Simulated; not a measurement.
Two free-standing sheets computed with a plane-wave code: HfS2 (1T monolayer, relaxed with r2SCAN, a = 3.649 Å); MgBr2 (2H monolayer, relaxed with r2SCAN, a = 3.747 Å). Levels count from the vacuum; they are Kohn-Sham or hybrid levels of free sheets, without interface dipoles, strain from stacking or quasiparticle shifts. Computed values alone, no measurements; non-magnetic cells, some hypothetical.

| level | HfS2 valence top (eV) | HfS2 conduction bottom (eV) | MgBr2 valence top (eV) | MgBr2 conduction bottom (eV) |
| --- | --- | --- | --- | --- |
| PBE | -6.41 | -5.06 | -7.10 | -3.29 |
| r2SCAN | -6.73 | -5.04 | -7.50 | -2.90 |
| HSE06 | -7.06 | -4.87 | -7.91 | -2.96 |
| HSE06+SOC | -6.97 | -4.86 | -7.70 | -2.96 |
| PBE0 | -7.40 | -4.53 | -8.28 | -2.63 |

Problem. Work out the band offsets of the pair with HSE06+SOC.

Solution. Valence offset: -6.97 − (-7.70) = 0.73 eV, with HfS2 on top. Conduction offset: |-4.86 − (-2.96)| = 1.90 eV, with HfS2 lower.

Problem. Which type of alignment is that, and where do carriers collect?

Solution. Type I: both edges of HfS2 lie inside the gap of MgBr2, so electrons and holes collect in HfS2. All levels in the table give this type.

Problem. What is the lattice mismatch?

Solution. (3.747 − 3.649)/3.649 = +2.7 %, so a stack forms a moiré pattern or strains both layers.

Problem. Do the edges of HfS2 straddle the water redox levels at pH 0, −4.44 and −5.67 eV?

Solution. The conduction bottom, -4.86 eV, lies 0.42 eV below H⁺/H₂, and the valence top, -6.97 eV, 1.30 eV below O₂/H₂O: no.

Only the levels marked +SOC include spin-orbit coupling.

The meshes of the hybrids are coarse, so their gaps aren't converged to the digits shown.

Timing: 7 of the runs behind this (inputs of 3 atoms) needed 6.3 to 56 s of wall time each (median 13 s), on 2 threads of AMD EPYC 7R13 (Zen 3), plus one NVIDIA H100 GPU for 5 of the runs. For example: r2SCAN relaxation, 6.3 s on one NVIDIA H100 GPU, with 2 threads; PBE relaxation, 8.4 s on one NVIDIA H100 GPU, with 2 threads; r2SCAN single point, 13 s on 2 threads; HSE06 single point, 17 s on one NVIDIA H100 GPU, with 2 threads. Each time covers all that its run computed. The hosts were shared, so the times are rough. The program was a development build.
